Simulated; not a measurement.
Computed with DFT PBE, scalar-relativistic, plane waves, PAW, and for the lanthanide a 4f-in-core norm-conserving potential. All cells share a 660 eV cutoff and Γ-centred k meshes spaced at most about 0.3 Å⁻¹ (about 0.25 or finer for metals, 2π included). No spin polarisation.

Each guess is relaxed in cell and atoms at zero pressure, on a coarse mesh first where it starts far from rest and then on a converged one. The steps can't lower the symmetry of the start, but it can rise. Energies are static (0 K, no zero-point motion).

Two unrelaxed guesses for PrMo₂:

A.

```
CELL_PARAMETERS angstrom
3.11826 0.00000 0.00000
0.00000 3.11826 0.00000
0.00000 0.00000 5.94097
ATOMIC_POSITIONS crystal
Pr 0.00000 0.00000 0.00000
Mo 0.50000 0.50000 0.72860
Mo 0.50000 0.50000 0.27140
```

B.

```
CELL_PARAMETERS angstrom
4.09940 0.00000 0.00000
-2.04970 3.55019 0.00000
0.00000 0.00000 5.53686
ATOMIC_POSITIONS crystal
Pr 0.00000 0.00000 0.00000
Mo 0.33333 0.66667 0.40000
Mo 0.66667 0.33333 0.60000
```

Question: Which guess leads to the lower structure, and by how much?

Answer: B ends lower, by 0.55 eV/atom. A: P4/mmm at 19.3 Å³/atom → P4/mmm at 22.3 Å³/atom; B: P-3m1 at 26.9 Å³/atom → P6/mmm (AlB2 type) at 24.4 Å³/atom. Counting all near atoms (those within 1.25 times the shortest distance at each site; a plus sign parts nearer from farther groups), the end of A has Pr 4+8, Mo 1 and the end of B has Pr 12+6, Mo 3. End of A. Conventional cell: a = 3.019 Å, c = 7.330 Å. Around Pr lie 4 Pr at 3.02 Å, 8 Mo at 3.35 Å and 4 Pr at 4.27 Å; Mo has 1 Mo at 2.18 Å, 4 Mo at 3.02 Å and 4 Pr at 3.35 Å. End of B. Conventional cell: a = 4.126 Å, c = 4.971 Å. Pr is surrounded by 12 Mo at 3.44 Å and 6 Pr at 4.13 Å; around Mo lie 3 Mo at 2.38 Å and 6 Pr at 3.44 Å.

Cells without such a test can be saddle points. Shaken at random and relaxed again, the end of B came back. Neither end is the lowest form computed: that has the MoSi2 (C11b) type, space group I4/mmm (No. 139) and lies 149 meV/atom below the better end. Even the lowest of the cells shown lies +0.52 eV/atom against the elements. Some structure types and database cells were kept out of the candidates from the start, so a known form may be missing.

The lanthanide is trivalent by construction, without f bands, f moments or other valences. The reference runs of the other elements, and any phases without the lanthanide, used 420 eV, which shifts energies against them by under 10 meV/atom. The lanthanide's reference is the lowest of its hcp, dhcp and fcc cells.
